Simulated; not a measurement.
# SnTe at fixed geometry

Aim: for SnTe, a structure type of another compound, with these elements put in, find whether it is a metal or has a gap, how the charge is shared and how far the cell is from equilibrium. The atoms and the cell stay fixed.

Computed, not measured: unnamed code, DFT, PBE, no spin polarisation, plane waves, PAW.

**Measured values to compare with.**

From a printed reference work, textbook, for a bulk crystal of SnTe at 300 K: band gap 0.18 eV (direct).

The runs below are set against these values where they give the same quantity.

## (1) The system as given

It takes space group Fm-3m (No. 225, cubic). The conventional cell has a = 6.341 Å, b = 6.341 Å, c = 6.341 Å, α = 90.00°, β = 90.00°, γ = 90.00°. Sn (site symmetry m-3m) has 6 Te at 3.17 Å as nearest neighbours. Te (site symmetry m-3m) has 6 Sn at 3.17 Å as nearest neighbours.

In its conventional cell, by symmetry (the run takes the cell typed in the input):

```cif
data_structure
_symmetry_space_group_name_H-M 'Fm-3m'
_symmetry_Int_Tables_number 225
_cell_length_a 6.3405
_cell_length_b 6.3405
_cell_length_c 6.3405
_cell_angle_alpha 90.000
_cell_angle_beta 90.000
_cell_angle_gamma 90.000
_cell_volume 254.91
loop_
_atom_site_label
_atom_site_type_symbol
_atom_site_symmetry_multiplicity
_atom_site_Wyckoff_symbol
_atom_site_fract_x
_atom_site_fract_y
_atom_site_fract_z
_atom_site_occupancy
Sn1 Sn 4 a 0.00000 0.00000 0.00000 1
Te1 Te 4 b 0.50000 0.00000 0.00000 1
```

Its first density is an earlier solution for the same cell, read from a checkpoint.

## (2) The calculation

The input, input.yaml:

```yaml
crystal:
  lattice:
    - [0.0, 3.170273, 3.170273]
    - [3.170273, 0.0, 3.170273]
    - [3.170273, 3.170273, 0.0]
  atoms:
    - { symbol: Sn, position: [0.0, 0.0, 0.0] }
    - { symbol: Te, position: [0.5, 0.5, 0.5] }
  symmetry: { tolerance: 0.0003 }
kpoints:
  mp_grid: { grid: [9, 9, 9], shift: [0, 0, 0] }
  band_path:
    path:
      - [0.0, 0.0, 0.0]
      - [0.5, 0.0, 0.5]
      - [0.625, 0.25, 0.625]
      - [0.375, 0.375, 0.75]
      - [0.0, 0.0, 0.0]
      - [0.5, 0.5, 0.5]
      - [0.5, 0.25, 0.75]
      - [0.5, 0.0, 0.5]
    npoints: 8
magnetization:
  spin_polarized: false
scf:
  occupations: { method: fermi_dirac }
  lower_state_search: "off"
  max_iter: 200
hamiltonian:
  pseudopotentials: { kind: paw }
  xc: pbe
basis:
  ecutwfc: 420
  fft_grid_basis: typed
output:
  forces: true
  stress: true
  eigenvalues: true
  bader: true
  populations: true
  elf: true
  write_potential: true
  volumetric_format: npy
  dos:
    e_range: [-12, 8]
    de: 0.05
    projected: { site_lists: { Sn: [Sn], Te: [Te] } }
checkpoint:
  read: saved_state
```

What it wrote, shortened:

```text
Warning: checkpoint.read: basis.xc_grid differs: saved 1, current 2 (points along each axis for each point of the dense box; where the key is left out runs that use forces, runs that use the stress, dielectric runs by a finite field, finite-displacement phonons, runs of [...]
Warning: RAYON_NUM_THREADS=1 ignored (pool sized by the plan → 1); use --threads N
[...]
Pseudopotentials: kind: paw
Pseudopotential: Sn, paw, valence charge 14, recommended cutoff 420 eV (normal), Sn.paw
Pseudopotential: Te, paw, valence charge 16, recommended cutoff 420 eV (normal), Te.paw
Functional definition: PBE
[...]
Crystal: 2 atoms, lattice volume = 63.726 Å³
Basis set: ecut = 420 eV, 1243 PW (Γ), exchange–correlation on 60×60×60 points (8 copies of the dense FFT grid, shifted against one another)
Bands: 19, of which v1, the nominal top of the filled ones, is band 15 counted from 1 (14 counted from 0)
Symmetry: 48 space group operations
Space group: Fm-3m (ITA 225), of the structure as read, at distance tolerance 1.2e-3 Å
k-points: 35 of 729
[...]
SCF iter   1: F=—  HF=-13004.739929 eV  |F-HF|=—  |Δ(HF+E_count)|=         —  Δρ=4.86e-4  dr2=1.61e-4  ethr=5.63e-7  ⟨swp⟩=3.3  Hψ=5164  notcnv=0
[...]
SCF iter   6: F=-13004.740067 eV  HF=-13004.740067 eV  |F-HF|=9.09e-12  |Δ(HF+E_count)|=   1.39e-9  Δρ=2.49e-7  dr2=2.97e-11  ethr=2.43e-12  ⟨swp⟩=5.8  Hψ=3825  notcnv=0
[...]
NSCF: frozen V_eff on 57 k-points
SCF converged after 6 iterations
Free energy (F): -13004.740067 eV
[...]
E sigma→0 (E₀):  -13004.738246 eV
Entropy (-TS):   -0.003640 eV (-1.820 meV/atom)
Fermi energy:    9.424767 eV
[...]
--- Forces (eV/Å), atoms counted from 1 ---
  atom   1  Sn    -0.00000000     0.00000000     0.00000000
  atom   2  Te     0.00000000     0.00000000     0.00000000
[...]
--- Stress (GPa, compression-positive) ---
        1.386149       0.000000       0.000000
       -0.000000       1.386149      -0.000000
       -0.000000      -0.000000       1.386149
  P = ⅓ Tr σ = 1.3861 GPa (13.861 kbar)
--- Band table (eV; the first three rows and the last of 35) ---
  k-point 0: bands = ["-27.6103", "-27.6103", "-27.6068", "-27.6068", "-27.6068", "-12.4885", "-12.4885", "-12.4847", "-12.4847", "-12.4847", "-3.2615", "4.6586", "7.3145", "7.3145", "7.3145", "12.7227", "12.7227", "12.7227", "14.2168"]
[...]
--- Löwdin populations: 2 sites ---
  site symbol       q [e]
     0     Sn     13.8635
     1     Te     16.0752
  spilling = 0.002042 (of n_electrons = 30.000000)
--- Bader charges: 2 sites ---
  site symbol  charge [e]  shift [e]
     0     Sn      0.6416     0.0000
     1     Te     -0.6416     0.0000
  estimated error of the sums over rays = 2.6e-4 e
```

Wall time 18 s (1 thread of an Arm CPU, shared host); peak memory 0.35 GiB.

## (3) How far from equilibrium

All forces vanish by the symmetry of the sites.

Diagonalising the stress gives 1.39, 1.39, 1.39 GPa, so P = 1.39 GPa (positive in compression).

## (4) Band structure

From bands.tsv, levels at the corners of the path, in eV from the valence-band top on the mesh:

| point | band 13 | band 14 | band 15 | band 16 | band 17 | band 18 |
| --- | --- | --- | --- | --- | --- | --- |
| Γ | -1.90 | -1.90 | -1.90 | 3.51 | 3.51 | 3.51 |
| X | -5.25 | -3.46 | -3.46 | 2.45 | 5.03 | 5.03 |
| U | -4.86 | -2.98 | -2.47 | 3.18 | 3.25 | 4.40 |
| K | -4.86 | -2.98 | -2.47 | 3.18 | 3.25 | 4.40 |
| Γ | -1.90 | -1.90 | -1.90 | 3.51 | 3.51 | 3.51 |
| L | -1.57 | -1.57 | 0.22 | 0.26 | 0.59 | 0.59 |
| W | -4.52 | -4.52 | -0.63 | 1.04 | 4.81 | 4.81 |
| X | -5.25 | -3.46 | -3.46 | 2.45 | 5.03 | 5.03 |

The same bands between the corners:

```
distance (1/Å)  band 15  band 16
          0.00    -1.90     3.51
          0.25    -0.83     1.61
          0.50    -1.80     2.18
          0.74    -3.28     2.65
          0.99    -3.46     2.45
          1.08    -3.37     2.55
          1.17    -3.14     2.83
          1.25    -2.83     3.21
          1.34    -2.47     3.18
          1.49    -1.51     1.87
          1.64    -0.67     0.94
          1.80    -1.51     1.87
          1.95    -2.47     3.18
          2.21    -1.25     1.51
          2.47    -0.12     0.77
          2.74    -1.11     2.26
          3.00    -1.90     3.51
          3.21    -1.44     2.85
          3.43    -0.77     1.77
          3.64    -0.27     0.91
          3.86     0.22     0.26
          4.03    -0.60     0.51
          4.21    -0.74     0.72
          4.38    -0.67     0.94
          4.56    -0.63     1.04
          4.68    -1.32     1.85
          4.81    -2.33     3.18
          4.93    -3.13     2.65
          5.05    -3.46     2.45
```

## (5) Total and projected density of states

States per cell by energy window, from dos.tsv and pdos.tsv (tetrahedra; eV from the Fermi level):

```csv
from,to,total,Sn s,Sn p,Te p
-9.0,-8.0,0.06,0.04,0.00,0.02
-8.0,-7.0,1.39,0.93,0.02,0.36
-7.0,-6.0,0.48,0.30,0.01,0.10
-6.0,-5.0,0.16,0.05,0.04,0.06
-5.0,-4.0,0.77,0.02,0.31,0.43
-4.0,-3.0,1.59,0.04,0.54,0.99
-3.0,-2.0,1.79,0.07,0.44,1.24
-2.0,-1.0,1.28,0.19,0.25,0.81
-1.0,0.0,0.48,0.10,0.10,0.26
0.0,1.0,0.74,0.01,0.56,0.08
1.0,2.0,1.42,0.03,1.01,0.25
2.0,3.0,1.49,0.03,0.75,0.35
```

On the mesh the valence top lies at -0.21 eV and the conduction bottom at 0.30 eV on this scale.

## (6) Atomic charges

By element, from the tables in the log (a charge is positive for electrons lost): Löwdin charges also hold the electrons that the projection spills.

```
element  atoms  Bader charge (e)  Bader volume (Å³)  Löwdin charge (e)
     Sn      1             +0.64               26.3              +0.14
     Te      1             -0.64               37.5              -0.07
```

## (7) Maps of the fields

Maps in the plane spanned by b and c at height 0.000 along a (axes of the input's cell), one cell: b runs left to right (14 points from zero), c bottom to top (14 points), 60° apart. Inside the augmentation spheres the fields are the smooth ones.

Valence density. Ten steps from '0' (0.05 e/Å³) to '9' (16.50 e/Å³), finer at the low end (step k begins (100^(k/10) - 1)/99 of the way up):
```
88741000000147
67642000000024
34431000000001
11211000000000
00000000000000
00000000000000
00000000000000
00000000000000
00000000000000
10000000001121
31000000001344
64200000002467
87410000001478
98631000001368
```

ELF. Values, 14 rows by 14 columns:
```
0.01 0.01 0.12 0.35 0.33 0.27 0.13 0.09 0.09 0.13 0.27 0.33 0.35 0.12
0.20 0.12 0.20 0.35 0.33 0.30 0.18 0.13 0.12 0.13 0.18 0.30 0.33 0.35
0.36 0.35 0.35 0.36 0.33 0.30 0.20 0.16 0.18 0.18 0.16 0.20 0.30 0.33
0.32 0.33 0.33 0.33 0.32 0.27 0.18 0.16 0.21 0.24 0.21 0.16 0.18 0.27
0.19 0.27 0.30 0.30 0.27 0.19 0.13 0.13 0.18 0.24 0.24 0.18 0.13 0.13
0.09 0.13 0.18 0.20 0.18 0.13 0.09 0.09 0.12 0.18 0.21 0.18 0.12 0.09
0.07 0.09 0.13 0.16 0.16 0.13 0.09 0.07 0.09 0.13 0.16 0.16 0.13 0.09
0.09 0.09 0.12 0.18 0.21 0.18 0.12 0.09 0.09 0.13 0.18 0.20 0.18 0.13
0.19 0.13 0.13 0.18 0.24 0.24 0.18 0.13 0.13 0.19 0.27 0.30 0.30 0.27
0.32 0.27 0.18 0.16 0.21 0.24 0.21 0.16 0.18 0.27 0.32 0.33 0.33 0.33
0.36 0.33 0.30 0.20 0.16 0.18 0.18 0.16 0.20 0.30 0.33 0.36 0.35 0.35
0.20 0.35 0.33 0.30 0.18 0.13 0.12 0.13 0.18 0.30 0.33 0.35 0.20 0.12
0.01 0.12 0.35 0.33 0.27 0.13 0.09 0.09 0.13 0.27 0.33 0.35 0.12 0.01
0.01 0.01 0.20 0.36 0.32 0.19 0.09 0.07 0.09 0.19 0.32 0.36 0.20 0.01
```

Atoms within 0.2 Å of the plane, in fractions of b and c: Sn at (0.00, 0.00).

At the density minimum on some short contacts:

```
contact  length (Å)  minimum at (fraction)  density (e/Å³)   ELF
Sn1–Te2       3.170                   0.47           0.212  0.42
```

## (8) Outcome

```
                                      quantity                 value
                                 largest force            0.000 eV/Å
                                      pressure               1.4 GPa
formation energy (elements from separate runs)         -0.28 eV/atom
                           gap (mesh and path)       0.04 eV, direct
                                 Bader charges  Sn +0.64, Te -0.64 e
```

**Reading.** It is gapped: 0.04 eV, direct at the points sampled; within 0.7 eV of the edges the states project mainly on Te p (54 %), Sn s (21 %) and Sn p (20 %) below and Sn p (75 %) above. Spin-orbit coupling is left out, and with elements this heavy it can move the gap by tenths of an eV. By Bader's partition Sn gives up most (+0.64 e) and Te takes most (-0.64 e). Against the elements' reference phases (alpha-Sn (diamond), Te trigonal tellurium; separate runs with the same functional) the formation energy is -0.28 eV per atom, so it is bound against them, though other compounds may compete. At 1.4 GPa the cell is compressed and would expand.

Against the measured gap of SnTe, 0.18 eV (direct; 300 K; a printed reference work, textbook), the calculated 0.04 eV is off by -77.8 %. The calculation is for zero temperature, without spin-orbit coupling, at a pressure of 1.4 GPa, and reads a Kohn-Sham gap on the points sampled.

Caveats: the mesh misses a band edge that the path finds.
